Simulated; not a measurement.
All numbers below come from an electronic-structure code, DFT PBE, scalar-relativistic, plane waves, PAW. Settings: cutoff 420 eV, Γ-centred meshes spaced at most about 0.3 Å⁻¹, and about 0.25 Å⁻¹ or finer for metals (2π included), Gaussian smearing. Collinear spin in cells that started with moments and kept them past the coarse steps, no spin elsewhere.

These are static total energies at zero pressure. All come from trial cells, and lower structures may exist.

Question: Order these relaxed structures of Al2OsN3 by energy, lowest first, with the energy over the lowest of them.
A.

```
Al Os N
1.0
     4.87114    0.00000    0.00000
     0.00000    4.87114    0.00000
     0.00000    0.00000    4.99750
Al Os N
2 1 3
Direct
  0.50000 0.00000 0.00000
  0.00000 0.50000 0.00000
  0.00000 0.00000 0.00000
  0.50000 0.50000 0.50000
  0.00000 0.00000 0.61382
  0.00000 0.00000 0.38618
```

B.

```
Al Os N
1.0
     2.78293    1.60672    2.52408
    -2.78293    1.60672    2.52408
     0.00000   -3.21345    2.52408
Al Os N
2 1 3
Direct
  0.67216 0.67216 0.67216
  0.32784 0.32784 0.32784
  0.00000 0.00000 0.00000
  0.50000 0.00000 0.00000
  0.00000 0.50000 0.00000
  0.00000 0.00000 0.50000
```

C.

```
Al Os N
1.0
     5.14870    0.00000    0.00000
    -2.57435    4.45891    0.00000
     0.00000    0.00000    2.64383
Al Os N
2 1 3
Direct
  0.66667 0.33333 0.00000
  0.33333 0.66667 0.00000
  0.00000 0.00000 0.00000
  0.00000 0.50000 0.50000
  0.50000 0.00000 0.50000
  0.50000 0.50000 0.50000
```

Answer: B (0 meV/atom), C (332 meV/atom), A (647 meV/atom). Forms: B R-3m, no spin; C P6/mmm, no spin; A P4/mmm, moments up to 2.3 μB. Counting N atoms around Al and Os (those within 1.25 times the shortest such distance or 1.15 times the sum of covalent radii, 1.27 where that leaves under three; a plus sign parts nearer from farther groups; the shortest distance is added where it exceeds 1.18 times the sum of covalent radii): B has Al 3, Os 6; C has Al 6, Os 12 from 2.9 Å; A has Al 4+4 from 3.1 Å, Os 2. A holds N–N pairs as short as in free N₂ molecules (shortest 1.14 Å) (bonds between like non-metal atoms; other contacts aren't counted). Even the lowest lies +0.33 eV/atom against the elements.

Spin–orbit coupling, which can matter for Os, is left out. The magnetic state reached may not be the lowest. Cells relaxed within their symmetry can be saddle points. Some types were kept out of the candidates beforehand, so the set may lack a known form.

Cost: 3 of the runs behind this (PBE cell relaxation; inputs of 6 atoms) took 69 s to 1.7 min of wall time each, on one thread of Intel Xeon Platinum 8259CL (Skylake/Cascade Lake). Launch command: `dft run input.yaml --threads 1 --pin off --max-ram 2560MiB --backend cpu --events-out ev --progress --plain --runs-dir out`. The hosts were shared, and the program was a development build.
